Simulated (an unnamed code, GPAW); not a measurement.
# CrSe₂ with PBE in single-zeta orbitals from a Python script

These are simulated results from GPAW 26.7.0, not measurements. The cell was built from a prototype and was relaxed with r2SCAN in plane waves (unnamed code). It may be hypothetical. It is a single sheet, repeated along a and b, with vacuum along c. All runs are without spin polarisation, and a magnetic state may lie lower.

In-plane lattice: a = 3.233 Å, b = 3.233 Å, γ = 120.0°; thickness between the outer nuclei 3.10 Å. Around Cr lie 6 Se at 2.43 Å; around Se lie 3 Cr at 2.43 Å.

The basis is minimal: single zeta, one radial function for each shell that the log's basis lists. It describes the filled bands fairly and the empty ones poorly.

The script, run.py:

```python
import json
from ase import Atoms
from gpaw import GPAW, PW, FermiDirac

atoms = Atoms(['Cr', 'Se', 'Se'],
              cell=[[3.23300725, 0.0, 0.0], [-1.61650363, 2.79986641, 0.0], [0.0, 0.0, 29.99834864]],
              scaled_positions=[[0.0, 0.0, 0.300016514], [0.333333333, 0.666666667, 0.351657479], [0.666666667, 0.333333333, 0.24837555]],
              pbc=True)
calc = GPAW(mode='lcao', basis='sz(dzp)', h=0.2, xc='PBE', kpts={'size': (6, 6, 1), 'gamma': True},
            occupations=FermiDirac(0.02), maxiter=100, legacy_gpaw=True, txt='gpaw.txt')
atoms.calc = calc
res = {'energy': atoms.get_potential_energy(force_consistent=True)}
res['electrons'] = calc.get_number_of_electrons()
res['k'] = calc.get_ibz_k_points().tolist()
res['levels'] = [calc.get_eigenvalues(kpt=i).tolist() for i in range(len(res['k']))]
points = [[0.0, 0.0, 0.0], [0.5, 0.0, 0.0], [0.333333, 0.333333, 0.0]]
bands = calc.fixed_density(kpts=points, symmetry='off', txt='bands.txt')
res['points'] = [bands.get_eigenvalues(kpt=i).tolist() for i in range(len(points))]
json.dump(res, open('results.json', 'w'))
print('free energy (eV):', round(res['energy'], 5))
```

Command: `python run.py`.

The log gpaw.txt, trimmed of paths, versions and times, then the last line on the terminal. An iter line gives the energy in eV and the logarithms of the changes of orbitals (plane waves alone) and density (c: converged):

```
___ ___ ___ _ _ _
 |   |   |_  | | | |

 | | | | | . | | | |

 |__ |  _|___|_____|  26.7.0
 |___|_|

Input parameters:
  basis: sz(dzp)
  h: 0.2
  kpts: {gamma: True,
         size: (6, 6, 1)}
  maxiter: 100
  mode: lcao
  occupations: {fixmagmom: False,
                name: fermi-dirac,
                width: 0.02}
  xc: PBE

System changes: positions, numbers, cell, pbc, initial_charges, initial_magmoms

Initialize ...

species:
  Cr:
    name:    Chromium
    Z:       24.0
    valence: 6
    core:    18
    charge:  0.0  # [|e|]
    compensation charges:
      type: gauss
      rc: 0.35  # [Å]
      lmax: 2
    cutoffs:
      filter: 2.14  # [Å]
      core: 3.04  # [Å]
    projectors
    | kind |    occ | energy [eV] | rcut [Å] |

    |------|--------|-------------|----------|

    |   4s |  1.000 |      -4.007 |    1.164 |

    |   4p |  0.000 |      -0.989 |    1.217 |

    |   3d |  5.000 |      -2.913 |    1.111 |

    |    s |        |      23.205 |    1.164 |

    |    p |        |      26.223 |    1.217 |

    |    d |        |      24.299 |    1.111 |

    LCAO basis set for Cr:
      Name: sz(dzp)
      Number of radial functions: 2
      Number of spherical harmonics: 6
        l=0, rc=9.8906 Bohr: 4s-sz confined orbital
        l=2, rc=6.6406 Bohr: 3d-sz confined orbital
      Number of RI-basis functions 0

  Se:
    name:    Selenium
    Z:       34.0
    valence: 6
    core:    28
    charge:  0.0  # [|e|]
    compensation charges:
      type: gauss
      rc: 0.27  # [Å]
      lmax: 2
    cutoffs:
      filter: 1.77  # [Å]
      core: 2.67  # [Å]
    projectors
    | kind |    occ | energy [eV] | rcut [Å] |

    |------|--------|-------------|----------|

    |   4s |  2.000 |     -17.277 |    0.847 |

    |   4p |  4.000 |      -6.512 |    1.005 |

    |    s |        |       9.935 |    0.847 |

    |    p |        |      20.699 |    1.005 |

    |    d |        |       0.000 |    0.847 |

    LCAO basis set for Se:
      Name: sz(dzp)
      Number of radial functions: 2
      Number of spherical harmonics: 4
        l=0, rc=5.7344 Bohr: 4s-sz confined orbital
        l=1, rc=7.2656 Bohr: 4p-sz confined orbital
      Number of RI-basis functions 0

Reference energy: -160789.441711  # eV

Spin-paired calculation

Convergence criteria:
 Maximum [total energy] change in last 3 cyles: 0.0005 eV / valence electron
 Maximum integral of absolute [dens]ity change: 0.0001 electrons / valence electron
 Maximum integral of absolute [eigenst]ate change: 4e-08 eV^2 / valence electron
 Maximum number of scf [iter]ations: 100
 (Square brackets indicate name in SCF output, whereas a 'c' in
 the SCF output indicates the quantity has converged.)

Symmetries present (total): 1

  ( 1  0  0)
  ( 0  1  0)
  ( 0  0  1)

36 k-points: 6 x 6 x 1 Monkhorst-Pack grid + [1/12,1/12,0.000000]
20 k-points in the irreducible part of the Brillouin zone
       k-points in crystal coordinates                weights
   0:     0.00000000    0.00000000    0.00000000          1/36
   1:     0.00000000    0.16666667    0.00000000          2/36
   2:     0.00000000    0.33333333    0.00000000          2/36
   3:     0.00000000    0.50000000    0.00000000          1/36
   4:     0.16666667   -0.33333333    0.00000000          2/36
   5:     0.16666667   -0.16666667    0.00000000          2/36
   6:     0.16666667    0.00000000    0.00000000          2/36
   7:     0.16666667    0.16666667    0.00000000          2/36
   8:     0.16666667    0.33333333    0.00000000          2/36
   9:     0.16666667    0.50000000    0.00000000          2/36
          ...
  19:     0.50000000    0.50000000    0.00000000          1/36

Wave functions: LCAO
  Diagonalizer: Serial LAPACK
  Atomic Correction: dense with blas
  Data-type: complex

Occupation numbers: Fermi-Dirac:
  width: 0.0200  # eV

Eigensolver
   LCAO using direct dense diagonalizer

Densities:
  Coarse grid: 12*12*148 grid
  Fine grid: 24*24*296 grid
  Total Charge: 0.000000

Density mixing:
  Method: separate
  Backend: msr1
  Linear mixing parameter: 0.05
  old densities: 10
  Width of damping distribution: 1.1
  Damping of long wavelength oscillations: 20

Hamiltonian:
  XC and Coulomb potentials evaluated on a 24*24*296 grid
  Using the PBE Exchange-Correlation functional
  Interpolation: tri-quintic (5. degree polynomial)
  Poisson solver: FastPoissonSolver using
    Stencil: 8*3+1=25 point O(h^6) finite-difference Laplacian
    FFT axes: [np.int64(0), np.int64(1), np.int64(2)]
    FST axes: []

XC parameters: PBE with 2 nearest neighbor stencil

Total number of cores used: 1

Number of atoms: 3
Number of atomic orbitals: 14
Number of bands in calculation: 14
Number of valence electrons: 18
Bands to converge: occupied
Positions:
   0 Cr     0.000000    0.000000    9.000000    ( 0.0000,  0.0000,  0.0000)
   1 Se    -0.000000    1.866578   10.549144    ( 0.0000,  0.0000,  0.0000)
   2 Se     1.616504    0.933289    7.450856    ( 0.0000,  0.0000,  0.0000)

Unit cell:
           periodic     x           y           z      points  spacing
  1. axis:    yes    3.233007    0.000000    0.000000    12     0.2333
  2. axis:    yes   -1.616504    2.799866    0.000000    12     0.2333
  3. axis:    yes    0.000000    0.000000   29.998349   148     0.2027

  Lengths:   3.233007   3.233007  29.998349
  Angles:   90.000000  90.000000 120.000000

Effective grid spacing dv^(1/3) = 0.2336

iter:   1   -16.638334        c
iter:   2   -15.291107        c -0.99
iter:   3   -14.774856        c -1.19
iter:   4   -15.658382        c -1.27
iter:   5   -14.597261        c -1.19
iter:   6   -14.589072        c -1.88
iter:   7   -14.588751c       c -2.66
iter:   8   -14.588155c       c -2.68
iter:   9   -14.587991c       c -3.10
iter:  10   -14.588006c       c -3.73
iter:  11   -14.588001c       c -3.93
iter:  12   -14.587997c       c -4.00
iter:  13   -14.587998c       c -5.10c

Converged after 13 iterations.

Energy contributions relative to reference atoms: (reference = -160789.441711)

Kinetic:        +42.819585
Potential:      -41.602333
External:        +0.000000
XC:             -16.159328
Entropy (-ST):   -0.003327
Local:           +0.355741
SIC:             +0.000000
--------------------------
Free energy:    -14.589661
Extrapolated:   -14.587998

Showing only first 2 kpts
 Kpt  Band  Eigenvalues  Occupancy
  0     7     -3.53414    2.00000
  0     8     -3.14047    2.00000
  0     9     -1.72858    0.00000
  0    10     -1.72302    0.00000

  1     7     -3.99538    2.00000
  1     8     -3.35424    2.00000
  1     9     -2.23686    0.00000
  1    10     -1.69228    0.00000

Fermi level: -2.69430

No gap
No difference between direct/indirect transitions

free energy (eV): -14.58966
```

The gap in the log is over the mesh alone; results.json adds the listed points. PBE in single-zeta orbitals gives no gap (an overlap of 0.04 eV at the points read). On the same cell, plane-wave PBE (unnamed code, 12×12×1 k points and the special points) gives no gap (an overlap of 0.07 eV at the points read) and r2SCAN no gap (an overlap of 0.08 eV at the points read); on shared hosts these took about 9 and 24 core-seconds on the 3-atom cell.

The runs are scalar-relativistic, without spin-orbit coupling.
